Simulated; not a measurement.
**AcTe (zincblende structure)**

The computed numbers are results of PBE, scalar-relativistic (no spin polarisation) in a plane-wave PAW code at 600 eV, Γ-centred 8×8×8 mesh, 0.05 eV Gaussian smearing; PAW files: the program's generated set soft_2.

```
CELL_PARAMETERS angstrom
0.00000 3.73738 3.73738
3.73738 0.00000 3.73738
3.73738 3.73738 0.00000
ATOMIC_POSITIONS crystal
Ac 0.00000 0.00000 0.00000
Te 0.25000 0.25000 0.25000
```

The start was a prototype's sites filled with these elements, not a measured cell.

The geometry was relaxed with PBE and stays fixed; the gap of the first row includes a band path, the others are on their meshes. A negative pressure means that the level wants a smaller cell.

| level | k-mesh | gap (eV) | P (GPa) | f electrons (Löwdin) | rough cost (core-min) |
| --- | --- | --- | --- | --- | --- |
| PBE | 8×8×8 | metal | 0.0 | 0.32 | – |

Task: Give the gap and the pressure for r²SCAN (8×8×8).

Result: Gap zero (metallic), pressure 0.0 GPa; cost roughly 30 core-seconds.

Task: What do the gap and the pressure become under LDA (8×8×8)?

Result: Gap zero (metallic), pressure -2.1 GPa; cost roughly 16 core-seconds.

Task: Give the gap and the pressure for PBE with spin–orbit coupling (8×8×8).

Result: Gap zero (metallic), pressure -0.1 GPa; cost about 2.1 core-minutes.

Task: Give the gap and the pressure for PBEsol (8×8×8).

Result: Gap zero (metallic), pressure -1.3 GPa; cost roughly 16 core-seconds.

**Why the levels differ.**

To first order a pressure P at this geometry moves the equilibrium volume by ΔV/V ≈ P/B0, with B0 = 32 GPa from PBE's equation of state: PBEsol −1.33/31.8 = −4.2 %, about 50.0 Å³/atom; LDA −2.06/31.8 = −6.5 %, about 48.8 Å³/atom (from 52.20). These are estimates, not relaxations, and those over 6 % overshoot where the cell shrinks, since it stiffens.

The pressures rise from LDA over PBEsol to PBE. The gradient terms favour an uneven density and so weaken the binding; PBEsol's are smaller than PBE's, and LDA has none.

The cell is a metal with an odd number of electrons, and spin polarisation wasn't tried.

Pressures are a third of the stress tensor's trace; costs are rough, on shared cores (Arm Neoverse V1).
